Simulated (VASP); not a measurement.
Set up this calculation in VASP 6.6.1, as the native input.

| Property | Result |
| --- | --- |
| Task | single point |
| Functional | r2SCAN |
| Potentials or basis | VASP PAW PBE potentials, release 64 (Co) |
| Cutoff | 520 eV |
| k mesh | 6 × 6 × 6 |
| Occupations | gaussian, width 0.1 eV |
| Spin | collinear spin, typed start |
| Starting moments | [3.0, 3.0, 3.0, 3.0] μB |
| Dipole correction | no |
| Further INCAR settings | ALGO = Normal; EDIFF = 1e-06; NBANDS = 30 |

Co:

```
CELL_PARAMETERS angstrom
1.39264 -4.41775 0.00000
1.39264 4.41775 0.00000
0.00000 0.00000 3.68566
ATOMIC_POSITIONS crystal
Co 0.09800 0.90200 0.91000
Co 0.59800 0.40200 0.59000
Co 0.90200 0.09800 0.09000
Co 0.40200 0.59800 0.41000
```

The cell was built by a generator and needn't be a form met in nature.

The input as run:

POSCAR

```
Co
1.0
    1.3926417893     -4.4177458573      0.0000000000
    1.3926417893      4.4177458573      0.0000000000
    0.0000000000      0.0000000000      3.6856622581
Co
4
Direct
    0.0980000000      0.9020000000      0.9100000000
    0.5980000000      0.4020000000      0.5900000000
    0.9020000000      0.0980000000      0.0900000000
    0.4020000000      0.5980000000      0.4100000000
```

INCAR.step1

```
SYSTEM = Co
  PREC = Accurate
  ENCUT = 520
  ISMEAR = 0
  SIGMA = 0.1
  LREAL = .FALSE.
  LASPH = .TRUE.
  NELM = 150
  ISPIN = 2
  MAGMOM = 3 3 3 3
  LMAXMIX = 4
  NBANDS = 30
  GGA = PE
  ALGO = Normal
  EDIFF = 1E-4
  LWAVE = .TRUE.
  LCHARG = .FALSE.
```

INCAR.step2

```
SYSTEM = Co
  PREC = Accurate
  ENCUT = 520
  EDIFF = 1E-6
  ISMEAR = 0
  SIGMA = 0.1
  LREAL = .FALSE.
  LASPH = .TRUE.
  NELM = 150
  ALGO = Normal
  ISIF = 2
  LWAVE = .FALSE.
  LCHARG = .FALSE.
  ISPIN = 2
  MAGMOM = 3 3 3 3
  LORBIT = 11
  LMAXMIX = 4
  METAGGA = R2SCAN
  LMIXTAU = .TRUE.
  NBANDS = 30
  ISTART = 1
```

KPOINTS

```
regular mesh
0
G
  6 6 6
  0 0 0
```

Potentials or basis: VASP PAW PBE potentials, release 64 (Co).

Command:

```bash
$ cat potpaw_PBE.64/Co/POTCAR > POTCAR
$ cp INCAR.step1 INCAR
$ mpirun -np 1 vasp_std > vasp.out
$ cp INCAR.step2 INCAR
$ mpirun -np 1 vasp_std > vasp.out
```

It gave:

| Quantity | Value |
| --- | --- |
| Pressure | 90.9 GPa |
| Largest force | 11.279 eV/Å |
| Band gap on the k mesh | none (metal or under the smearing width) |
| Net moment | 6.62 μB per cell |
| Site moments | Co +1.60 μB |
| Valence electrons inside the program's atomic spheres | Co 8.98 |

Caveat: the k mesh is coarse (spacing up to 0.39 Å⁻¹), so the values aren't converged; the pressure on the cell as given is tens of GPa; the PAW data sets were made with another functional, which shifts forces and pressure a little.

Wall time 11 min on 1 thread of AMD EPYC 9R45 (Zen 5), on a shared host, peak memory 0.25 GiB.
